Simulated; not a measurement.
**TaN at a changed volume — Ta-181 nuclear quadrupole resonance**

Cell: a structure deposited in the COD, relaxed with PBE at fixed cell and then changed (volume scaled by 0.96, ions relaxed).

Space group P6/mmm (No. 191); a = 5.1149, c = 2.8687 Å, γ = 120.00°.

```
site  Wyckoff  site symmetry       x       y       z
 Ta1       1a          6/mmm  0.0000  0.0000  0.0000
 Ta2       2d           -6m2  0.3333  0.6667  0.5000
   N       3f            mmm  0.5000  0.0000  0.0000
```

One atom of each set is listed.

Method: Kohn–Sham DFT, PBE, plane waves and PAW, scalar-relativistic, collinear spin, 420 eV cutoff, Γ-centred 10×10×16 k-points, Fermi–Dirac smearing 0.05 eV. Start moments as typed (μB): 2 on each Ta, none on the rest.

Ta-181: I = 7/2, Q = 3170 mb (year-2017 value). Static lattice, zero field.

Sites with a gradient: Ta1 (1 atom; 6 N at 2.56 Å); Ta2 (2 atoms; 6 N at 2.06 Å).

(1) The simulated spectrum has lines at 222.4, 256.1, 444.9, 512.2, 667.3, 768.3 MHz. Sort them into the sets that belong together, and say which site each set most likely comes from.

Answers

(1) For I = 7/2 and η = 0 the lines are |C_Q|/14 times 1, 2 and 3; η shifts the lowest up most. Ta1: 256.1, 512.2, 768.3 MHz (|C_Q| = 3586 MHz, η = 0.00). Ta2: 222.4, 444.9, 667.3 MHz (|C_Q| = 3114 MHz, η = 0.00).

The sites follow from the calculation. An axis of threefold or higher order runs through Ta2 and Ta1, so V_zz lies along it and η is zero.

With no gap above 0.1 eV, as in a metal, the gradients can converge slowly in k. Without spin–orbit coupling the gradients at and beside Ta can be off by some per cent, at some sites by more. With these PAW files V_zz is typically within 2 to 3 % of all-electron values, but misses above 10 % occur on Ta. At this changed cell the PBE pressure is 26 GPa. The start moments die out, and the run ends without spin.

The run behind this (6 atoms in its input) took 35 s on one thread of Intel Xeon 6975P-C (Granite Rapids), with a peak memory of 0.82 GiB. Launch command: `dft run input.yaml --threads 1 --pin off --max-ram 3072MiB --backend cpu --events-out ev --progress --plain --runs-dir out`. The host was shared with other jobs. The program was a development build.
